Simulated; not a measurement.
A free-standing honeycomb monolayer of ZnO at its r2SCAN geometry, run in a PAW code at 4 levels of theory. Values at 0 K without nuclear motion; spin polarisation is off, and the phase may be a hypothetical one.

The r2SCAN input:
```yaml
crystal:
  lattice:
    - [3.2406019633, 0.0, 0.0]
    - [-1.6203009816, 2.8064436238, 0.0]
    - [0.0, 0.0, 24.6]
  atoms:
    - { symbol: Zn, position: [0.3333333333, 0.6666666667, 0.3333333333] }
    - { symbol: O, position: [0.6666666667, 0.3333333333, 0.3333333333] }
  periodic: [true, true, false]
kpoints:
  mp_grid: { grid: [12, 12, 1] }
  band_path:
    path: [[0.0, 0.0, 0.0], [0.5, 0.0, 0.0], [0.3333333333, 0.3333333333, 0.0]]
    npoints: 1
hamiltonian:
  xc: r2scan
scf:
  occupations: { method: fixed }
  n_extra_bands: 4
output:
  forces: true
  stress: true
  eigenvalues: true
```

Main results, then, where recorded, the levels near the gap in eV from the Fermi energy (columns number the bands from 0), one row a point of the path (Γ, M, K):
```
Crystal: 2 atoms, lattice volume = 223.726 Å³
Symmetry: 12 space group operations
Space group: P-6m2 (ITA 187)
```
```
Basis set: ecut = 500 eV, 5615 PW (Γ)
Bands: 13, of which v1, the nominal top of the filled ones, is band 9 counted from 1 (8 counted from 0)
k-points: 19 of 144 (time reversal used)
Free energy (F): -3894.258342 eV
Fermi energy:    -5.204100 eV
--- 2D stress c σ (N/m, compression-positive) ---
       -0.001672       0.000000       0.000000
        0.000000      -0.001672       0.000000
        0.000000       0.000000       0.000000
  P = ½ c Tr σ = -0.0017 N/m
```
```tsv
band_6	band_7	band_8	band_9	band_10	band_11
-2.912	0.000	0.000	2.055	4.756	5.389
-3.881	-2.022	-1.160	6.635	6.688	8.207
-4.038	-3.808	-0.965	7.312	7.994	9.428
```

r2SCAN gives a direct gap of 2.06 eV at Γ.

Task: Another run on the same cell gave
```
Basis set: ecut = 500 eV, 5615 PW (Γ)
Bands: 13, of which v1, the nominal top of the filled ones, is band 9 counted from 1 (8 counted from 0)
k-points: 7 of 36 (time reversal used)
hybrid outer 1: dexx = +6.537e-4 eV, tail = 1.01e-6 eV
hybrid outer 2: dexx = +1.094e-8 eV, tail = 8.05e-9 eV, Δε = 7.27e-4 eV
Free energy (F): -3893.527509 eV
Fermi energy:    -5.738960 eV
--- 2D stress c σ (N/m, compression-positive) ---
       -0.225834       0.000000       0.000000
        0.000000      -0.225834       0.000000
        0.000000       0.000000       0.000000
  P = ½ c Tr σ = -0.2258 N/m
```
```tsv
band_6	band_7	band_8	band_9	band_10	band_11
-2.900	0.000	0.000	2.961	5.458	5.969
-4.090	-2.046	-1.171	7.517	7.669	9.101
-4.061	-3.912	-0.976	8.237	9.050	10.333
```
Which level of theory and mesh gave it?

Result: It is r2SCANh, judged by the exchange loop and the size of the gap (a near hybrid could fit too), on 6×6×1; the blocks that differ from the first input, but for the band path:
```yaml
kpoints:
  mp_grid: { grid: [6, 6, 1] }
hamiltonian:
  xc: r2scanh
```
The r2SCANh gap is direct at Γ: 2.96 eV. The mean stress, -0.2 N/m, is small, and the program warns that its thresholds are loose for a hybrid's stress.

HSE06. Against the first input these blocks differ (the band path and keys that only write files left aside):
```yaml
kpoints:
  mp_grid: { grid: [6, 6, 1] }
hamiltonian:
  xc: hse06
```

```
Basis set: ecut = 420 eV, 4463 PW (Γ)
Bands: 13, of which v1, the nominal top of the filled ones, is band 9 counted from 1 (8 counted from 0)
k-points: 7 of 36 (time reversal used)
Exchange kernel: α = 0.2500, screened, ω = 0.2079 Å⁻¹, Wigner–Seitz truncation, v(0) = 1044.8577 eV·Å³, q-mesh 6×6×1
hybrid outer 1: dexx = +1.194e-2 eV, tail = 4.89e-5 eV
hybrid outer 2: dexx = +6.097e-7 eV, tail = 2.48e-8 eV, Δε = 1.06e-2 eV
Free energy (F): -3886.201696 eV
Fermi energy:    -6.001745 eV
--- 2D stress c σ (N/m, compression-positive) ---
        0.520279       0.000000       0.000000
        0.000000       0.520279       0.000000
        0.000000       0.000000       0.000000
  P = ½ c Tr σ = 0.5203 N/m
```
```tsv
band_6	band_7	band_8	band_9	band_10	band_11
-2.789	0.000	0.000	3.309	5.541	6.123
-4.282	-2.025	-1.108	7.763	7.997	9.362
-3.997	-3.983	-0.915	8.495	9.434	10.631
```

With HSE06 the gap is 3.31 eV and direct, at Γ. The mean in-plane stress is +0.5 N/m (compression positive), so HSE06 would enlarge the cell's area. The stress of a hybrid is loosely converged here.

r2SCAN0. Against the first input these blocks differ (the band path and keys that only write files left aside):
```yaml
kpoints:
  mp_grid: { grid: [6, 6, 1] }
hamiltonian:
  xc: r2scan0
```

```
Basis set: ecut = 500 eV, 5615 PW (Γ)
Bands: 13, of which v1, the nominal top of the filled ones, is band 9 counted from 1 (8 counted from 0)
k-points: 7 of 36 (time reversal used)
Exchange kernel: α = 0.2500, full range, Wigner–Seitz truncation, v(0) = 13695.7277 eV·Å³, q-mesh 6×6×1
hybrid outer 1: dexx = +9.460e-3 eV, tail = 2.67e-5 eV
hybrid outer 2: dexx = +6.407e-7 eV, tail = 1.85e-8 eV, Δε = 5.77e-3 eV
Free energy (F): -3892.473817 eV
Fermi energy:    -6.568880 eV
--- 2D stress c σ (N/m, compression-positive) ---
       -0.545174       0.000000       0.000000
        0.000000      -0.545174       0.000000
        0.000000       0.000000       0.000000
  P = ½ c Tr σ = -0.5452 N/m
```
```tsv
band_6	band_7	band_8	band_9	band_10	band_11
-2.879	0.000	0.000	4.326	6.475	6.849
-4.328	-2.061	-1.180	8.837	9.122	10.403
-4.062	-4.011	-0.986	9.622	10.601	11.664
```

The r2SCAN0 gap is direct at Γ: 4.33 eV. At this geometry r2SCAN0 finds -0.5 N/m, compression counted positive: its own equilibrium area is smaller. (The program warns that its thresholds are loose for a hybrid's stress.)

The hybrids run on coarser meshes, which limits their stresses and small splittings of levels.

Totals of different functionals can't be compared.

The meshes of the hybrids are coarse, so their gaps aren't converged to the digits shown.

Time and hardware: 7 timed runs behind this (inputs of 2 atoms) took 3.8 to 21 s of wall time each (median 6.8 s), on 2 threads of AMD EPYC 7R13 (Zen 3), plus one NVIDIA H100 GPU for 5 of the runs. Among them: r2SCAN relaxation, 4.2 s on one NVIDIA H100 GPU, with 2 threads; r2SCAN single point, 6 s on 2 threads; r2SCAN0 single point, 14 s on one NVIDIA H100 GPU, with 2 threads; HSE06 single point, 19 s on one NVIDIA H100 GPU, with 2 threads; r2SCANh single point, 21 s on one NVIDIA H100 GPU, with 2 threads. The times give a sense of scale, and aren't a controlled comparison. The hosts were shared, so the times are rough. The program was a development build.
